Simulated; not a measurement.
# An added N started as a split pair with a N atom in wurtzite GaN, 97 atoms, charge +1

All numbers come from an electronic-structure code (PAW, plane waves, no spin–orbit coupling) at the single k point (¼, ¼, ¼) without its symmetry partners. The atoms were relaxed with PBEsol in a fixed cell; other functionals are single points on those atoms unless said otherwise. The valence top and gap of the host come from its small cell on a dense mesh, with the band extrema sought between the mesh points, lined up by the mean potential, PBEsol gap 1.87 eV, HSE06 gap 3.19 eV, r²SCAN gap 2.35 eV. The charge correction uses an assumed dielectric constant of 9.5.

Relaxed structure:

```
Ga N
1.0
     9.54824    0.00000    0.00000
     0.00000   11.02535    0.00000
     0.00000    0.00000   10.37124
Ga N
48 49
Direct
  0.16512 0.08364 0.24820
  0.16628 0.08454 0.75012
  0.00084 0.33332 0.24938
  0.00194 0.33369 0.74967
  0.50000 0.08278 0.24906
  0.50065 0.08378 0.74968
  0.33368 0.33106 0.24707
  0.33387 0.33272 0.74730
  0.16464 0.58314 0.24874
  0.16598 0.58274 0.74993
  0.99834 0.83254 0.25010
  0.99984 0.83330 0.75081
  0.83378 0.08148 0.24878
  0.83519 0.08354 0.75057
  0.66916 0.32964 0.24694
  0.67091 0.33194 0.74890
  0.48896 0.57562 0.21831
  0.50128 0.58426 0.74553
  0.33033 0.83601 0.24782
  0.33296 0.83770 0.75109
  0.82857 0.58231 0.25009
  0.83789 0.58200 0.75531
  0.66383 0.83078 0.25013
  0.66755 0.83754 0.75520
  0.99993 0.17046 0.49949
  0.00006 0.16692 0.99948
  0.33254 0.16255 0.49917
  0.33319 0.16574 0.99868
  0.17118 0.41814 0.49906
  0.16755 0.41622 0.99891
  0.99843 0.66613 0.49991
  0.99950 0.66649 0.00199
  0.67183 0.15918 0.49987
  0.66747 0.16497 0.99882
  0.51036 0.38800 0.50113
  0.50107 0.41208 0.99092
  0.30965 0.69007 0.50466
  0.33005 0.66843 0.99393
  0.15929 0.92424 0.50019
  0.16464 0.91735 0.99940
  0.83615 0.41602 0.50030
  0.83450 0.41549 0.00065
  0.68536 0.67810 0.51896
  0.66632 0.66639 0.99703
  0.49881 0.91809 0.50009
  0.49927 0.91740 0.00120
  0.83537 0.91776 0.50075
  0.83360 0.91636 0.00155
  0.99900 0.16698 0.18739
  0.00041 0.16786 0.68750
  0.33280 0.16473 0.18679
  0.33390 0.16604 0.68677
  0.16800 0.41662 0.18755
  0.16867 0.41733 0.68663
  0.99653 0.66549 0.19005
  0.00076 0.66673 0.68795
  0.66732 0.16370 0.18654
  0.66811 0.16543 0.68754
  0.50161 0.40719 0.17782
  0.50337 0.41587 0.68461
  0.32695 0.66976 0.18297
  0.33188 0.66973 0.68908
  0.16325 0.91707 0.18701
  0.16520 0.91806 0.68805
  0.83368 0.41609 0.18863
  0.83555 0.41746 0.68798
  0.66065 0.66359 0.18761
  0.67321 0.66957 0.70122
  0.49881 0.91589 0.18901
  0.50075 0.91686 0.68808
  0.83119 0.91420 0.18930
  0.83392 0.91714 0.68869
  0.16366 0.08749 0.43625
  0.16608 0.08348 0.93758
  0.00342 0.33655 0.43743
  0.00086 0.33341 0.93769
  0.50132 0.08338 0.43742
  0.50002 0.08308 0.93746
  0.33409 0.32918 0.43609
  0.33232 0.33181 0.93447
  0.16687 0.58570 0.43747
  0.16475 0.58280 0.93716
  0.99885 0.83243 0.43851
  0.99908 0.83230 0.93860
  0.83791 0.08112 0.43687
  0.83431 0.08229 0.93820
  0.67849 0.32262 0.43532
  0.66973 0.33134 0.93552
  0.48658 0.53523 0.40278
  0.49814 0.58220 0.93585
  0.32560 0.84778 0.43558
  0.33240 0.83538 0.93767
  0.82968 0.58331 0.43960
  0.83389 0.58217 0.94164
  0.66656 0.83496 0.43939
  0.66584 0.83430 0.94159
  0.49663 0.63011 0.47033
```

Chemical potentials μ are those of reference phases of the elements at zero temperature by the same functional (the usual solids, diamond for C, grey Sn, and the molecules H2, N2, O2, F2, Cl2, Br2 and S8).

| functional | E(defect) − E(host) − Σ nμ + q·E_VBM (eV) | monopole (eV) | alignment (eV) | formation energy at E_F = VBM (eV) | moment (μB) | wall time, shared host |
| --- | --- | --- | --- | --- | --- | --- |
| PBEsol | 3.45 | 0.21 | -0.02 | 3.64 | 0 (no spin) | 92 s on NVIDIA H100 (relaxation) |
| HSE06 | 3.35 | 0.21 | -0.01 | 3.55 | 0 (no spin) | 2.8 min on NVIDIA H100 |
| r²SCAN | 3.71 | 0.21 | -0.02 | 3.90 | 0 (no spin) | 13 s on NVIDIA H100 |

HSE06 one-electron levels near the gap (the ten most localised at most), from the host's valence top, not corrected for the charge's images:

```csv
level (eV),spin,filling,atoms sharing it,element of the atom with most weight
-0.20,both,2.00,57.9,spread
-0.08,both,2.00,57.7,spread
0.63,both,2.00,4.8,N
2.14,both,0.00,4.1,N
```

r²SCAN one-electron levels near the gap (the ten most localised at most), from the host's valence top, not corrected for the charge's images:

| level (eV) | spin | filling | atoms sharing it | element of the atom with most weight |
| --- | --- | --- | --- | --- |
| -0.18 | both | 2.00 | 58.7 | spread |
| -0.05 | both | 2.00 | 58.5 | spread |
| 0.87 | both | 2.00 | 4.6 | N |
| 1.21 | both | 0.00 | 4.3 | N |

The runs had no spin polarisation though PBEsol leaves holes or close levels at the Fermi level; a state of higher spin may be lower.

All elements are taken at their own reference at once; growth conditions shift these energies, within the limits that competing phases set.

One k point and a cell of this size can leave errors of several tenths of an eV in such numbers.
